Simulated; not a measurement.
**An O vacancy in monoclinic HfO2, 95 atoms, charge 0 (first site at 0.464, 0.419, 0.580 in fractions of the cell)**

All numbers come from an electronic-structure code (PAW, plane waves, no spin–orbit coupling) at the single k point (¼, ¼, ¼) without its symmetry partners. The atoms were relaxed with PBEsol in a fixed cell; other functionals are single points on those atoms unless said otherwise. The valence top and gap of the host come from its small cell on a dense mesh, with the band extrema sought between the mesh points, lined up by the mean potential, PBEsol gap 3.97 eV, HSE06 (atoms relaxed with HSE06) gap 5.67 eV.

Cell: a = 10.192 Å, b = 10.353 Å, c = 10.541 Å, α = 90.00°, β = 99.61°, γ = 90.00°.

Nearest atoms after relaxation, from the placed atom (for vacancies from the middle of the vacant sites): Hf at 1.97 Å, Hf at 2.03 Å, Hf at 2.14 Å, O at 2.47 Å, O at 2.52 Å, O at 2.71 Å, O at 2.77 Å, O at 2.77 Å.

Chemical potentials μ are those of reference phases of the elements at zero temperature by the same functional (the usual solids, diamond for C, grey Sn, and the molecules H2, N2, O2, F2, Cl2, Br2 and S8).

```tsv
functional	E(defect) − E(host) − Σ nμ + q·E_VBM (eV)	monopole (eV)	alignment (eV)	formation energy at E_F = VBM (eV)	moment (μB)	wall time, shared host
PBEsol	6.50	0.00	0.00	6.50	0 (no spin)	14 s on NVIDIA GB300 (relaxation)
HSE06 (atoms relaxed with HSE06)	6.55	0.00	0.00	6.55	0 (no spin)	2.7 min on NVIDIA GB300 (relaxation)
```

HSE06 (atoms relaxed with HSE06) one-electron levels near the gap (the ten most localised at most), from the host's valence top:

```csv
level (eV),spin,filling,atoms sharing it,element of the atom with most weight
-0.25,both,2.00,17.9,O
-0.14,both,2.00,20.4,O
3.35,both,2.00,6.8,Hf
5.83,both,0.00,27.6,Hf
5.90,both,0.00,66.3,spread
```

All elements are taken at their own reference at once; growth conditions shift these energies, within the limits that competing phases set.

One k point and a cell of this size can leave errors of several tenths of an eV in such numbers.
